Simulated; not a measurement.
A relaxed cell of TmB4 is given with its symmetry left out. The cell was found from a structure generator's guess, not taken from experiment.

Computed with DFT PBE, scalar-relativistic, plane waves, PAW, and for the lanthanide a 4f-in-core norm-conserving potential. Cutoff 690 eV, Γ-centred mesh, Gaussian smearing, no spin polarisation.

```
CELL_PARAMETERS angstrom
2.27941 1.31602 3.57404
-2.27941 1.31602 3.57404
0.00000 -2.63203 3.57404
ATOMIC_POSITIONS crystal
Tm 0.22818 0.22818 0.22818
B 0.98000 0.98000 0.98000
B 0.77704 0.41757 0.77704
B 0.77704 0.77704 0.41757
B 0.41757 0.77704 0.77704
```

Formation energies are uncorrected and refer to the elements' standard structures at the same level.

(1) What space group does it have?

(2) What is its formation energy per atom?

(3) Is it a metal?

## Answers

(1) R3m (No. 160). Conventional cell: a = 4.559 Å, c = 10.722 Å. Tm has 10 B at 2.53–2.79 Å and 3 B at 3.06 Å; around B on a site of symmetry 3m lie 3 B at 1.69 Å and 4 Tm at 2.66–2.79 Å; B on a site of symmetry m has 3 B at 1.64–1.69 Å, 2 Tm at 2.53 Å, 2 B at 2.92 Å and 1 Tm at 3.06 Å.

(2) −0.18 eV/atom.

(3) Yes, bands cross the Fermi level on the 12×12×12 mesh.

The last run used a 12×12×12 mesh for its 5-atom cell and Gaussian smearing of 0.10 eV. A structure relaxed within its symmetry needn't be a true minimum. Another cell of the same search, in Pmmm, lies 80 meV/atom lower, so this cell isn't the stable form at this level.

The lanthanide is trivalent by construction, without f bands, f moments or other valences. The reference runs of the other elements, and any phases without the lanthanide, used 420 eV, which shifts energies against them by under 10 meV/atom. The lanthanide's reference is the lowest of its hcp, dhcp and fcc cells.

Time and hardware: 3 of the runs behind this (PBE cell relaxation; inputs of 5 atoms) needed 45 s to 2.8 min of wall time each, on one thread of Intel Xeon Platinum 8375C (Ice Lake). Launch command: `dft run input.yaml --threads 1 --pin off --max-ram 2816MiB --backend cpu --events-out ev --progress --plain --runs-dir out`. The hosts were shared, so the times are rough. The program was a development build.
